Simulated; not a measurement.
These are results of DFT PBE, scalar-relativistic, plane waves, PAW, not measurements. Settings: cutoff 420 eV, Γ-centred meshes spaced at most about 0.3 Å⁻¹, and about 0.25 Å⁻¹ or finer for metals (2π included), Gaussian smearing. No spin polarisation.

All energies are static (0 K, no zero-point motion).

Two relaxed structures of CdCu3Mo:

A.

```cif
data_structure
_symmetry_space_group_name_H-M 'P4mm'
_symmetry_Int_Tables_number 99
_cell_length_a 2.6579
_cell_length_b 2.6579
_cell_length_c 10.7089
_cell_angle_alpha 90.000
_cell_angle_beta 90.000
_cell_angle_gamma 90.000
_cell_volume 75.65
loop_
_atom_site_label
_atom_site_type_symbol
_atom_site_symmetry_multiplicity
_atom_site_Wyckoff_symbol
_atom_site_fract_x
_atom_site_fract_y
_atom_site_fract_z
_atom_site_occupancy
Cd1 Cd 1 b 0.50000 0.50000 0.30434 1
Cu1 Cu 1 a 0.00000 0.00000 0.50634 1
Cu2 Cu 1 a 0.00000 0.00000 0.73062 1
Cu3 Cu 1 a 0.00000 0.00000 0.10095 1
Mo1 Mo 1 b 0.50000 0.50000 0.91585 1
```

B.

```cif
data_structure
_symmetry_space_group_name_H-M 'I4mm'
_symmetry_Int_Tables_number 107
_cell_length_a 2.7431
_cell_length_b 2.7431
_cell_length_c 19.1272
_cell_angle_alpha 90.000
_cell_angle_beta 90.000
_cell_angle_gamma 90.000
_cell_volume 143.93
loop_
_atom_site_label
_atom_site_type_symbol
_atom_site_symmetry_multiplicity
_atom_site_Wyckoff_symbol
_atom_site_fract_x
_atom_site_fract_y
_atom_site_fract_z
_atom_site_occupancy
Cd1 Cd 2 a 0.00000 0.00000 0.39688 1
Cu1 Cu 2 a 0.50000 0.50000 0.28818 1
Cu2 Cu 2 a 0.00000 0.00000 0.20308 1
Cu3 Cu 2 a 0.00000 0.00000 0.00568 1
Mo1 Mo 2 a 0.50000 0.50000 0.10511 1
```

Task: Which would you expect to be lower, and how large is the difference?

Result: B is lower, by 141 meV/atom. A has space group P4mm (No. 99), 15.1 Å³/atom and no gap on its mesh; B has space group I4mm (No. 107), 14.4 Å³/atom and no gap. Counting all near atoms (those within 1.25 times the shortest distance at each site; a plus sign parts nearer from farther groups; a slash parts the counts of unlike sites), A has Cd 12, Cu 1+8/12, Mo 12 and B has Cd 12, Cu 12, Mo 12. The denser one is the lower, and pressure would at first widen the difference. Even the lower one lies +0.17 eV/atom against the reference forms of the elements (uncorrected), so neither is stable at this level. In A, around Cd lie 4 Cd at 2.66 Å and 8 Cu at 2.87–2.88 Å; Cu on its first site is surrounded by 1 Cu at 2.40 Å, 4 Cu at 2.66 Å and 4 Cd at 2.87 Å; Mo has 4 Mo at 2.66 Å and 8 Cu at 2.73 Å; 2 more sites not described. In B, around Cd lie 4 Cd at 2.74 Å and 8 Cu at 2.84 Å; around Cu on its first site lie 4 Cu at 2.53 Å, 4 Cu at 2.74 Å and 4 Cd at 2.84 Å; Mo is surrounded by 8 Cu at 2.70–2.72 Å and 4 Mo at 2.74 Å; 2 more sites not described. Origin: A, invented; B, invented, then shaken at random and relaxed again.

Cells relaxed within their symmetry can be saddle points.
